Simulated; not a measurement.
Level of theory: DFT PBE, scalar-relativistic, plane waves, PAW. Cutoff 420 eV, Γ-centred meshes of about 0.25 Å⁻¹ or finer for metals and 0.3 Å⁻¹ for insulators (2π included), Gaussian smearing. No spin polarisation.

A search over trial structures of Sn3As gave this relaxed cell.

```
CELL_PARAMETERS angstrom
2.04697 1.18182 7.47683
-2.04697 1.18182 7.47683
0.00000 -2.36364 7.47683
ATOMIC_POSITIONS crystal
Sn 0.25856 0.25856 0.25856
Sn 0.74144 0.74144 0.74144
Sn 0.50000 0.50000 0.50000
As 0.00000 0.00000 0.00000
```

Task: Is it a true minimum?

Result: As far as tested, yes. The phonons at Γ show no imaginary mode. (Phonon run: 12×12×12 k mesh, Gaussian smearing of 0.10 eV.) After random moves of the atoms it relaxes back. Other q points weren't tested. The optical modes at Γ run from 76 to 122 cm⁻¹. Around Sn on a site of symmetry 3m lie 3 As at 2.90 Å and 3 Sn at 3.14 Å; Sn on a site of symmetry -3m is surrounded by 6 Sn at 3.14 Å; As has 6 Sn at 2.90 Å.

An odd number of electrons in the primitive cell allows no gap without spin; a larger cell or a magnetic state could open one. Phonons of metals hang on the k mesh and the smearing.

Wall time of the runs, where recorded: PBE cell relaxation (4 atoms), 6.8 min on one thread; PBE phonon run, 27 min on 3 threads. They ran on Intel Xeon at 2.5 GHz (Skylake/Cascade Lake). This isn't a like-for-like benchmark. The hosts were shared, and the program was a development build.
